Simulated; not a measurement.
The system is CoP.

```xyz
2
Lattice="2.7391 0.0000 0.0000 0.0000 2.7391 0.0000 0.0000 0.0000 2.9604" Properties=species:S:1:pos:R:3 pbc="T T T"
Co    0.0000    0.0000    0.0000
P     1.3696    1.3696    1.4802
```

The cell was built by a generator and needn't be a form met in nature.

Base run:

| Item | Value |
| --- | --- |
| Program | unnamed code |
| Functional | r2SCAN |
| Potentials or basis | built-in PAW |
| Cutoff | 500 eV (not typed: the program's choice for these potentials) |
| k mesh | 10 × 10 × 9 |
| Occupations | fermi-dirac, width 0.05 eV |
| Spin | collinear spin, ferromagnetic start |
| Starting moments | [2.0, 0.0] μB |
| Hubbard terms | Co d U = 3 eV |

Its results: band gap on the k mesh none (metal or under the smearing width); pressure 7.8 GPa; net moment 1.36 μB per cell; site moments Co +1.45; P +0.05 μB.

Problem. After a change of settings the same cell gave: band gap on the k mesh none (metal or under the smearing width); pressure 10.1 GPa; net moment 1.36 μB per cell; site moments Co +1.47; P +0.04 μB. Which change was it?
A. hubbard terms from Co d U = 3 eV to none; hubbard projectors from ortho-atomic (the default) to none
B. hubbard terms from Co d U = 3 eV to Co d U = 2 eV
C. hubbard terms from Co d U = 3 eV to Co d U = 4 eV

Solution. C.

Caveats: the magnetic or orbital state may not be the lowest; a cell with one magnetic atom can't hold antiferromagnetic order, which such compounds often take; the PAW data sets come from PBE, with cores solved anew for the run's functional, which leaves a small shift of forces and pressure; the U is typed as a test and isn't derived for this compound.

Timing: 7 timed runs behind this (inputs of 2 atoms) took 19 s to 2.7 min of wall time each (median 23 s), on 2 threads of Arm Neoverse V1. Launch command: `dft run input.yaml --threads 2 --pin off --max-ram 5632MiB --backend cpu --events-out ev --progress --plain --runs-dir out`. The hosts were shared, and the program was a development build.
